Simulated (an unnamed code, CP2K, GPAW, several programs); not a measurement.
# Many methods on one cell: NaMgF3 (cubic perovskite)

NaMgF3, cubic perovskite, relaxed with r2SCAN in the unnamed code, was computed with several methods. It is cubic, Pm-3m (No. 221); a = 3.887 Å in the conventional setting, 11.74 Å³ an atom. Na has 12 F at 2.75 Å; Mg has 6 F at 1.94 Å; F has 2 Mg at 1.94 Å and 4 Na at 2.75 Å. The structure was generated, not taken from experiment, and needn't be the ground state; spin polarisation is off.

```
CELL_PARAMETERS angstrom
3.88688 0.00000 0.00000
0.00000 3.88688 0.00000
0.00000 0.00000 3.88688
ATOMIC_POSITIONS crystal
Na 0.00000 0.00000 0.00000
Mg 0.50000 0.50000 0.50000
F 0.50000 0.50000 0.00000
F 0.50000 0.00000 0.50000
F 0.00000 0.50000 0.50000
```

Gaps and times are for a single point on this cell; volume and bulk modulus come from each method's own relaxation or energy curve at fixed shape. Times are rough, from shared hosts (Arm Neoverse V1), and each method has its own mesh and cell size. Gaps from k meshes are read at a limited set of points (mesh, symmetry points, PBE's band edges), so each method's own least gap may be somewhat smaller. Minimal bases can be far off for gaps. GLLB-SC's gap includes the derivative discontinuity. d marks a direct gap, i an indirect one (no mark: not told apart), a dash a value that wasn't computed or didn't pass its checks.

```csv
method,kind,gap (eV),own volume (Å³/atom),bulk modulus (GPa),atoms computed,processor time
"light PBE (260 eV, its own mesh)",light plane-wave,6.22 i,–,–,5,1.1 s
PBE,semilocal,6.17 i,12.37,69,5,3.1 s
r2SCAN,semilocal,7.07 i,11.74,79,5,7.8 s
PBE/SZV (CP2K),small basis,3.55 i,–,–,5,–
PBE/DZVP (CP2K),small basis,6.18 i,–,–,5,–
GLLB-SC (GPAW),model potential,12.13,–,–,5,–
```

Against r2SCAN (7.07 eV) the nearest gap at the points sampled is that of light PBE (260 eV, its own mesh) (-0.85 eV) and the farthest that of GLLB-SC (GPAW) (+5.06 eV). r2SCAN is only a yardstick of convenience: semilocal gaps usually lie below measured ones, which GLLB-SC and hybrids aim to mend.
